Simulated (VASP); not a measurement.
The system is CuO.

```
CELL_PARAMETERS angstrom
2.83633 0.00000 0.00000
-1.41816 2.45633 0.00000
0.00000 0.00000 2.76811
ATOMIC_POSITIONS crystal
Cu 0.00000 0.00000 0.00000
O 0.66667 0.33333 0.50000
```

Measurements of this composition are mostly on another form, of space group No. 15.

```yaml
Program: VASP 6.6.1
Task: relaxation of cell and atoms
Functional: PBE
Potentials_or_basis: VASP PAW PBE potentials, release 64 (Cu, O_h)
Cutoff: 980 eV
k_mesh: 11 × 11 × 10
Occupations: fermi-dirac, width 0.05 eV
Spin: no spin polarisation
```

At the start: pressure -0.0 GPa; volume 9.64 Å³/atom.

Problem. Where does the relaxation end?

Solution. Over 5 steps the energy falls by 9.7 meV/atom and the volume is 9.71 Å³/atom (+0.7 %); space group P-6m2 (No. 187, to 0.05 Å).

The path:
| step | energy change (eV) | largest force (eV/Å) | pressure (GPa) | volume (Å³) |
| --- | --- | --- | --- | --- |
| 1 | 0.0000 | 0.0000 | -0.02 | 19.29 |
| 2 | -0.0166 | 0.0000 | 1.04 | 19.28 |
| 3 | -0.0187 | 0.0000 | 1.38 | 19.27 |
| 4 | -0.0190 | 0.0000 | -0.82 | 19.52 |
| 5 | -0.0193 | 0.0000 | -0.19 | 19.42 |

Final structure:
```xyz
2
Lattice="2.8870 0.0000 0.0000 -1.4435 2.5002 0.0000 0.0000 0.0000 2.6905" Properties=species:S:1:pos:R:3 pbc="T T T"
Cu    0.0000    0.0000    0.0000
O     1.4435    0.8334    1.3452
```

Caveat: an odd number of electrons without spin polarisation forces a metal; a magnetic or distorted state may lie lower; the run has no spin polarisation.

The PBE cell relaxation behind this (2 atoms in its input) took 82 s of wall time on one MPI rank of Intel Xeon 6975P-C (Granite Rapids). The command was `mpirun -np 1 vasp_std > vasp.out`. The host was shared with other jobs.
